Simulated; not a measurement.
Calculated with an electronic-structure code: Sc3CdN, single run

The input file (plane waves):

```yaml
crystal:
  lattice:
    - [4.31435938, -0.00182952, -0.01036495]
    - [-0.00182952, 4.46943485, 0.06263039]
    - [-0.01036495, 0.06263039, 4.49670218]
  atoms:
    - { symbol: Cd, position: [0.996284, 0.986246, 0.001983] }
    - { symbol: "N", position: [0.480656, 0.476201, 0.517426] }
    - { symbol: Sc, position: [0.497479, 0.478669, 0.005722] }
    - { symbol: Sc, position: [0.995545, 0.493977, 0.500425] }
    - { symbol: Sc, position: [0.52754, 0.982475, 0.535176] }
kpoints:
  mp_grid: { grid: [4, 4, 4], shift: [0.5, 0.0, 0.5] }
magnetization:
  spin_polarized: false
scf:
  occupations: { method: fermi_dirac, width: 0.01 }
hamiltonian:
  pseudopotentials: { kind: paw }
  xc: r2scan
  hubbard: { sites: [{ species: Sc, l: d, u_eff: 3.0 }], double_counting: amf }
basis:
  ecutwfc: 500
output:
  forces: true
  stress: true
  eigenvalues: true
```

The command:

```bash
dft run input.yaml --threads 1 --pin off --max-ram 2560MiB --backend cpu --events-out ev --progress --plain --runs-dir out
```

Origin of the cell: a known structure type with other elements, at an estimated volume, so it need not be a known compound.

Output (shortened):

```
SCF iter   1: F=—  HF=-15080.124387 eV  Δρ=4.76e-2  dr2=2.22e0  dr2_τ=2.20e-1
SCF iter   2: F=—  HF=-15080.209965 eV  Δρ=2.11e-2  dr2=2.86e-1  dr2_τ=2.26e-2  defer=39
SCF iter   3: F=—  HF=-15080.356776 eV  Δρ=8.87e-3  dr2=4.49e-2  dr2_τ=4.53e-3  defer=45
SCF iter   4: F=—  HF=-15080.405015 eV  Δρ=2.40e-3  dr2=3.47e-3  dr2_τ=1.92e-4  defer=45
SCF iter   5: F=—  HF=-15080.409455 eV  Δρ=1.06e-3  dr2=9.73e-4  dr2_τ=1.26e-4  defer=45
SCF iter   6: F=—  HF=-15080.409692 eV  Δρ=4.32e-4  dr2=1.38e-4  dr2_τ=1.16e-5  defer=45
SCF iter   7: F=—  HF=-15080.409790 eV  Δρ=1.08e-4  dr2=1.22e-5  dr2_τ=6.81e-7  defer=45
SCF iter   8: F=—  HF=-15080.409794 eV  Δρ=4.52e-5  dr2=2.62e-6  dr2_τ=1.77e-7  defer=45
SCF iter   9: F=—  HF=-15080.409794 eV  Δρ=1.61e-5  dr2=2.96e-7  dr2_τ=2.00e-8  defer=45
SCF iter  10: F=-15080.409794 eV  HF=-15080.409794 eV  Δρ=4.04e-6  dr2=1.67e-8  dr2_τ=9.53e-10
SCF 1 converged in 10 iterations: F = -15080.409794 eV  dr2 = 1.67e-8
SCF converged after 10 iterations
Free energy (F): -15080.409794 eV
Harris-Foulkes:  -15080.409794 eV  (|F-HF|=1.73e-9)
Internal energy: -15080.409794 eV  (E = F + TS)
E sigma→0 (E₀):  -15080.409794 eV
Fermi energy:    12.612578 eV
--- Per-component energies (eV) ---
  E_band       = -864.575161
  E_kinetic    = 1425.716855
  E_local      = -5613.164178  (includes V_loc(G=0)·N_el)
  E_nonlocal   = 318.282686
  E_hartree    = 2327.629886
  E_xc         = -535.120876
  E_vxc        = -765.530383  (∫ρ·V_xc dr)
  E_hubbard    = -0.364435  (on-site DFT+U / exact-exchange correction)
  E_vhub       = -0.728857  (the Hubbard potential's part of the band-sum identity)
  E_paw        = -7121.216024  (= ΣΔE_a)
  E_vpaw       = -935.568644  (= ΣTr[D̂ρ^β])
  E_aug_tail   = 0.000037  (compensation charges beyond the density's cutoff)
  E_vtau       = 51.157389  (kinetic-family band-sum trace: ∫τ·v_τ [+ j·A + Jᵃ·Aᵃ] dr)
  E_ewald      = -5880.863934
  E_core_change = -1.309811  (= ΣΔE_core)
  E_smearing   = -0.000000  (= −TS)
  Σ components = -15080.409794   (vs F -15080.409794, Δ=0.00e0)
DFT+U double counting: amf (around mean field; hamiltonian.hubbard.double_counting)
--- Forces (eV/Å), atoms counted from 1 ---
  atom   1  Cd     0.223925    -0.076602     0.396175
  atom   2  N      1.097225     0.302433    -0.218101
  atom   3  Sc    -0.285285    -0.001218     0.501325
  atom   4  Sc     0.120701    -0.334932     0.144411
  atom   5  Sc    -1.156545     0.110325    -0.823808
  max |Σ_I F_I| component: 2.08e-5 eV/Å
--- Stress (GPa, compression-positive) ---
        7.262437      -0.194737       0.917925
       -0.194738       0.788963      -2.340312
        0.917926      -2.340312       0.451767
  P = ⅓ Tr σ = 2.8344 GPa (28.344 kbar)
Occupation matrices written to <dir>
```

It ran for 15 s of wall time on 1 CPU thread(s) of a shared host, from the program's own first density.
